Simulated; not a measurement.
All numbers below come from DFT PBE, scalar-relativistic, plane waves, PAW. Cutoff 420 eV, Γ-centred meshes of about 0.25 Å⁻¹ or finer for metals and 0.3 Å⁻¹ for insulators (2π included), Gaussian smearing. No spin polarisation.

This relaxed ScTl2PtN3 cell comes from a structure search over trial cells.

```
Sc Tl Pt N
1.0
     3.30032    0.00000    0.00000
    -1.65016    2.85816    0.00000
     0.00000    0.00000   11.82041
Sc Tl Pt N
1 2 1 3
Direct
  0.00000 0.00000 0.39243
  0.33333 0.66667 0.85388
  0.66667 0.33333 0.15609
  0.33333 0.66667 0.59925
  0.33333 0.66667 0.30579
  0.66667 0.33333 0.51216
  0.00000 0.00000 0.68041
```

Question: Is this structure dynamically stable?

Answer: No. The phonons on a 3×3×1 q mesh of the computed 7-atom cell go imaginary, to 10i cm⁻¹. (Phonon run: 12×12×4 k mesh, Gaussian smearing of 0.01 eV.) With atoms moved at random and symmetry off, it falls by 8 meV/atom into Cm (No. 8). Conventional cell: a = 5.689 Å, b = 3.284 Å, c = 12.446 Å, β = 91.1°. Sc is surrounded by 3 N at 2.15 Å, 3 N at 2.38 Å, 3 Pt at 3.11 Å, 6 Sc at 3.28 Å, 1 N at 3.39 Å and 3 Tl at 3.40–3.41 Å; Tl on its first site is surrounded by 1 N at 2.36 Å; Pt has 6 N at 2.11–2.16 Å and 3 Sc at 3.11 Å; N on its first site has 3 Sc at 2.15 Å and 3 Tl at 2.63 Å; 3 more sites not described.

```cif
data_structure
_symmetry_space_group_name_H-M 'Cm'
_symmetry_Int_Tables_number 8
_cell_length_a 5.6888
_cell_length_b 3.2842
_cell_length_c 12.4460
_cell_angle_alpha 90.000
_cell_angle_beta 91.054
_cell_angle_gamma 90.000
_cell_volume 232.49
loop_
_atom_site_label
_atom_site_type_symbol
_atom_site_symmetry_multiplicity
_atom_site_Wyckoff_symbol
_atom_site_fract_x
_atom_site_fract_y
_atom_site_fract_z
_atom_site_occupancy
Sc1 Sc 2 a 0.45084 0.50000 0.39437 1
Tl1 Tl 2 a 0.46011 0.50000 0.85631 1
Tl2 Tl 2 a 0.27493 0.00000 0.16710 1
Pt1 Pt 2 a 0.12547 0.50000 0.59240 1
N1 N 2 a 0.11421 0.50000 0.31307 1
N2 N 2 a 0.28871 0.00000 0.51003 1
N3 N 2 a 0.46177 0.50000 0.66672 1
```

Weakly bound directions are ill-defined at this level, which has no dispersion term. These runs have no spin–orbit coupling, which can matter for Pt and Tl. Phonons of metals hang on the k mesh and the smearing.

Wall time of the runs, where recorded: PBE cell relaxation (2 runs, 7 atoms), 2.7 to 6.7 min each on one thread; PBE phonon run, 25 min on 3 threads. They ran on Intel Xeon 6975P-C (Granite Rapids). Launch command of the longest: `dft run input.yaml --threads 3 --pin off --max-ram 7680MiB --backend cpu --events-out ev --progress --plain --runs-dir out`. This isn't a like-for-like benchmark. The hosts were shared, and the program was a development build.
